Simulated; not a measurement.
# Band gap from r2SCAN to PBE

Kohn-Sham band edges over the whole zone and effective masses by central differences (0.02 per angstrom) along Cartesian directions, for bands within 30 meV of the edge, sorted by energy in each direction; a large mass marks a flat band; plane waves with PAW datasets, Gamma-centred k mesh. The results are calculated, by an electronic-structure code.

Settings of every row: dispersion none; spin none; occupations gaussian; smearing width 0.02 eV.

Limits: no spin-orbit coupling, which shifts gaps with heavier elements (TeF4, BAs, HgBr, BiF3); cells from prototypes or lists of computed structures, which needn't be the stable phases (all rows).

Limits of some rows: gap smaller between mesh points (SiC).

Each row is one system, at the same atoms, with functional r2SCAN and with PBE. The wave cutoff is 500 eV in the first and 420 eV in the second. The rows are a selection: systems with far-off first values are left out.

```
row  formula     space group  atoms in the cell  V (Å³/atom)    k mesh  r2SCAN (eV)  PBE (eV)
  1     TeF4       Cmmm (65)                  5        17.69     6x6x8        1.285     1.131
  2      BAs       R3m (160)                  8        13.89  12x12x12        1.406     1.222
  3     HgBr     P-3m1 (164)                  4        36.69     6x6x4        1.526     1.209
  4     AgCl     F-43m (216)                  2        27.81     8x8x8        1.692     1.295
  5      SiC  P4_2/mnm (136)                  8        10.95    6x6x10        2.458     2.093
  6     ZnF2     Cmc2_1 (36)                  6        11.89     6x6x6        3.783         ?
  7     BiF3    P6/mmm (191)                  4        17.78     6x6x6        4.737     4.218
  8       KF     F-43m (216)                  2        26.37     8x8x8        5.646     5.056
  9     LiCl       R3m (160)                  6        20.83     6x6x6        6.371     5.724
 10      LiF     F-43m (216)                  2        10.39  10x10x10        8.368     7.648
```

Question: what band gap should ZnF2 (row 6) have with PBE?

Worked estimate. Take the shift, the second value less the first: -0.154, -0.184, -0.317, -0.397, -0.365, -0.519, -0.590, -0.647, -0.720 eV in the shown rows, -0.4326 eV in the mean. It follows the first value, whose mean is 3.721 eV: the sums about the means are S_xx = 55.18 and S_xy = -3.96, so the slope is -0.0718, and the standard deviation about this line is 0.071 eV (about the mean alone 0.200). For the withheld row the shift is -0.4326 − 0.0718 × (3.783 − 3.721) = -0.437 eV, which gives 3.783 − 0.437 = 3.346 eV.

The calculation gave 3.114 eV, a shift of -0.669. The estimate is 0.232 eV too high, about 3.3 standard deviations; taking the first value unchanged would miss by 0.669 eV.

Time and hardware: 20 of the runs behind this (inputs of 2 to 8 atoms) needed 1.4 s to 4.1 min of wall time each (median 15 s), on one thread of various Arm Neoverse and Intel Xeon processors. Launch command of the longest: `dft run input.yaml --threads 1 --pin off --max-ram 2560MiB --backend cpu --events-out ev --progress --plain --runs-dir out`. The hosts were shared with other jobs. The program was a development build.
